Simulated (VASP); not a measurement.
The system is GaF.

```
Ga F
1.0
     0.00000    2.57696    2.57696
     2.57696    0.00000    2.57696
     2.57696    2.57696    0.00000
Ga F
1 1
Direct
  0.25000 0.25000 0.25000
  0.00000 0.00000 0.00000
```

The cell was built by a generator and needn't be a form met in nature.

- Program: VASP 6.6.1
- Task: relaxation of cell and atoms
- Functional: AM05
- Potentials or basis: VASP PAW PBE potentials, release 64 (Ga_d, F)
- Cutoff: 600 eV
- k mesh: 9 × 9 × 9
- Occupations: fermi-dirac, width 0.05 eV
- Spin: no spin polarisation

At the start: pressure 12.0 GPa; volume 17.11 Å³/atom.

Task: How do energy, volume and symmetry change on relaxing?

Result: Over 4 steps the energy falls by 149.8 meV/atom and the volume is 22.04 Å³/atom (+28.8 %); space group F-43m (No. 216, to 0.05 Å).

The path:
```tsv
step	energy change (eV)	largest force (eV/Å)	pressure (GPa)	volume (Å³)
1	0.0000	0.0000	11.98	34.23
2	-0.2773	0.0000	2.43	40.96
3	-0.2960	0.0000	-0.86	45.34
4	-0.2996	0.0000	-0.06	44.08
```

Final structure:
```cif
data_structure
_symmetry_space_group_name_H-M 'P 1'
_symmetry_Int_Tables_number 1
_cell_length_a 3.9650
_cell_length_b 3.9650
_cell_length_c 3.9650
_cell_angle_alpha 60.000
_cell_angle_beta 60.000
_cell_angle_gamma 60.000
_cell_volume 44.08
loop_
_atom_site_label
_atom_site_type_symbol
_atom_site_fract_x
_atom_site_fract_y
_atom_site_fract_z
_atom_site_occupancy
Ga1 Ga 0.25000 0.25000 0.25000 1
F1 F 0.00000 0.00000 0.00000 1
```

Caveat: the volume moved by over 15 % at a fixed basis, so the end points are rough; the PAW data sets were made with another functional, which shifts forces and pressure a little.

Timing: the AM05 cell relaxation behind this (2 atoms in its input) took 2.6 min on one MPI rank of Intel Xeon Platinum 8175M (Skylake/Cascade Lake). Command: `mpirun -np 1 vasp_std > vasp.out`. The host was shared, so the time is rough.
